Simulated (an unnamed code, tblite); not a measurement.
TiO2: GFN2-xTB, run from Python

These are simulated results from tblite 0.8.0, not measurements. The cell was built from a prototype and was relaxed with r2SCAN in plane waves (unnamed code). It may be hypothetical. It is a single sheet, repeated along a and b, with vacuum along c. All runs are without spin polarisation.

In-plane lattice: a = 2.863 Å, b = 2.863 Å, γ = 120.0°; thickness between the outer nuclei 2.23 Å. Around Ti lie 6 O at 1.99 Å and 6 Ti at 2.86 Å; around O lie 3 Ti at 1.99 Å.

tblite solves periodic systems at the zone centre alone, so the script builds a cluster of 4×4×1 conventional cells (48 atoms), which folds in a coarse mesh of k points.

Input script:

```python
import json
from ase import Atoms
from ase.build import make_supercell
from ase.units import Bohr, GPa, Hartree
from tblite.interface import Calculator

atoms = Atoms(['Ti', 'O', 'O'],
              cell=[[2.86344638, 0.0, 0.0], [-1.43172319, 2.47981731, 0.0], [0.0, 0.0, 29.3433704]],
              scaled_positions=[[0.333333333, 0.666666667, 0.306713233], [0.666666667, 0.333333333, 0.344760956], [0.666666667, 0.333333333, 0.26866551]],
              pbc=True)
cluster = make_supercell(atoms, [[4, 0, 0], [0, 4, 0], [0, 0, 1]])
calc = Calculator('GFN2-xTB', cluster.numbers, cluster.positions / Bohr, lattice=cluster.cell[:] / Bohr, periodic=cluster.pbc)
calc.set('temperature', 0.02 / Hartree)
calc.set('max-iter', 150)
res = calc.singlepoint()
levels = res.get('orbital-energies') * Hartree
nv = round(res.get('orbital-occupations').sum() / 2)
cells = len(cluster) // len(atoms)
out = {'energy_per_cell': res.get('energy') * Hartree / cells, 'homo': levels[nv - 1], 'lumo': levels[nv],
       'stress': (-res.get('virial') * Hartree / cluster.get_volume() / GPa).tolist(), 'charges': res.get('charges')[:len(atoms)].tolist(), 'electrons': 2 * nv / cells}
json.dump(out, open('results.json', 'w'))
for key, value in out.items():
    print(key, value)
```

Command: `python run.py`.

Output:

```
------------------------------------------------------------
  cycle        total energy    energy error   density error
------------------------------------------------------------
      1     -152.1567810269  -1.5248919E+02   7.3523557E-01
      2     -157.0009800144  -4.8441990E+00   5.0676920E-01
      3     -157.0226029957  -2.1622981E-02   2.1277171E-01
      4     -156.6857286449   3.3687435E-01   1.7373122E-01
      5     -157.3582217655  -6.7249312E-01   8.2792764E-03
      6     -157.3590185310  -7.9676550E-04   6.0332238E-03
      7     -157.3594073723  -3.8884130E-04   6.5933033E-04
      8     -157.3594126561  -5.2838299E-06   3.5436341E-04
      9     -157.3594143851  -1.7290276E-06   1.5332819E-04
     10     -157.3594147682  -3.8310364E-07   4.8537212E-05
     11     -157.3594148076  -3.9347100E-08   1.3530637E-05
------------------------------------------------------------

energy_per_cell -267.62298630606523
homo -14.383927383005075
lumo -12.471239142789901
stress [[0.8357353574420564, -8.788672870087024e-05, -5.713878165194668e-14], [-8.788672870085375e-05, 0.8356338653569769, -1.2005511395868247e-14], [-5.712724060062388e-14, -1.2040048199948987e-14, -1.363484527809925]]
charges [1.2951896802973168, -0.647594302057158, -0.6475943020615655]
electrons 16.0
```

The cycle table is in hartree for the whole cluster, and the lines after it are in eV (the energy for one cell). The printed stress is in GPa and positive in compression, and the pressure is its mean diagonal, here averaged over the vacuum too.

GFN2-xTB gives a gap of 1.91 eV. On the same cell, plane-wave PBE (unnamed code, 12×12×1 k points and the special points) gives a gap of 1.21 eV and r2SCAN a gap of 1.54 eV; on shared hosts these took about 6.1 and 16 core-seconds on the 3-atom cell. Semilocal gaps usually lie below measured ones. xTB was fitted to molecules, so gaps, charges and pressures of solids can be far off, and the gap also depends on the size of the cluster.

xTB was fitted mostly to molecules, and a small cluster samples few k points, so gaps, pressures and kinks along a curve can be far from a solid's.
